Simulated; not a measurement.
Method: DFT PBE, scalar-relativistic, plane waves, PAW. All cells share a 420 eV cutoff and Γ-centred k meshes spaced at most about 0.3 Å⁻¹ (2π included). No spin polarisation.

All energies are static (0 K, no zero-point motion).

Two forms of ZnCd₂Se₃ were relaxed alike.

A.

Space group I-4m2 (No. 119). a = 4.254 Å, b = 4.254 Å, c = 18.269 Å, α = 90.00°, β = 90.00°, γ = 90.00°
```
atom  site  symmetry       x       y       z
  Zn    2b      -4m2  0.5000  0.5000  0.0000
  Cd    4e      2mm.  0.5000  0.5000  0.3381
  Se    4f      2mm.  0.5000  0.0000  0.4265
  Se    2c      -4m2  0.0000  0.5000  0.2500
```

B.

Space group P3m1 (No. 156). a = 4.262 Å, b = 4.262 Å, c = 21.088 Å, α = 90.00°, β = 90.00°, γ = 120.00°
```tsv
atom	site	symmetry	x	y	z
Zn	1a	3m.	0.0000	0.0000	0.5048
Zn	1a	3m.	0.0000	0.0000	0.8312
Cd	1c	3m.	0.6667	0.3333	0.9957
Cd	1c	3m.	0.6667	0.3333	0.3431
Cd	1c	3m.	0.6667	0.3333	0.6695
Cd	1a	3m.	0.0000	0.0000	0.1693
Se	1c	3m.	0.6667	0.3333	0.1223
Se	1c	3m.	0.6667	0.3333	0.4701
Se	1c	3m.	0.6667	0.3333	0.7965
Se	1a	3m.	0.0000	0.0000	0.2959
Se	1a	3m.	0.0000	0.0000	0.6226
Se	1a	3m.	0.0000	0.0000	0.9490
```

Problem. Which would you expect to be lower, and how large is the difference?

Solution. A is lower, by 12 meV/atom. A has Zn and Cd ordered on zinc blende sites, space group I-4m2 (No. 119), 27.6 Å³/atom and a gap of 0.61 eV on its mesh; B has Zn and Cd ordered on wurtzite sites, space group P3m1 (No. 156), 27.6 Å³/atom and a gap of 0.57 eV. Counting Se atoms around Cd and Zn (those within 1.25 times the shortest such distance or 1.15 times the sum of covalent radii, 1.27 where that leaves under three), A and B both have Zn 4, Cd 4. Both come from invented guesses. Shaken at random and relaxed again, B came back.

Kohn–Sham gaps at this level usually fall short of measured ones. Cells without such a test can be saddle points.
